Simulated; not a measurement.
Consider a crystal of KSn₄O in space group P4/mmm (No. 123), with K on 1d; Sn on 4i; O on 1c.

Level of theory: DFT PBE, scalar-relativistic, plane waves, PAW. Cutoff 420 eV, Γ-centred mesh, Gaussian smearing, no spin polarisation.

Energies over the elements count from the elements' standard structures at the same level (O₂ as a molecule), with no fitted energy shifts. The references include grey tin.

Q: Predict the relaxed structure.

A:

Space group P4/mmm (No. 123). a = 4.522 Å, b = 4.522 Å, c = 8.914 Å, α = 90.00°, β = 90.00°, γ = 90.00°
| atom | site | symmetry | x | y | z |
| --- | --- | --- | --- | --- | --- |
| K | 1d | 4/mmm | 0.5000 | 0.5000 | 0.5000 |
| Sn | 4i | 2mm. | 0.0000 | 0.5000 | 0.8378 |
| O | 1c | 4/mmm | 0.5000 | 0.5000 | 0.0000 |

Around K lie 8 Sn at 3.77 Å, 2 O at 4.46 Å and 4 K at 4.52 Å; Sn has 2 O at 2.68 Å, 1 Sn at 2.89 Å, 4 Sn at 3.20 Å and 2 K at 3.77 Å; around O lie 8 Sn at 2.68 Å and 2 K at 4.46 Å. Another local minimum with the same sites may exist.

Q: And its energy and gap?

A: The energy over the elements is −0.02 eV/atom. The gap on the 8×8×4 mesh of the 6-atom cell is 0 eV (a metal). The formation energy is too near zero to say whether this cell lies below the elements.

The last run used Gaussian smearing of 0.10 eV. For metals, differences of a few meV/atom aren't resolved. The cell is a metal run without spin; a magnetic state may lie lower. Symmetry constrained the relaxation, so the result can be a saddle point. Another cell of KSn4O relaxed alike, in P4/mmm, lies 188 meV/atom lower, so this cell isn't the stable form at this level.

Wall time of the runs with 6 atoms in the input, where recorded: PBE single point, 5 s; PBE cell relaxation (3 runs), 53 s to 2.7 min each. They ran on one thread of Arm Neoverse V2. Launch command: `dft run input.yaml --threads 1 --pin off --max-ram 2560MiB --backend cpu --events-out ev --progress --plain --runs-dir out`. This isn't a like-for-like benchmark. The hosts were shared, and the program was a development build.
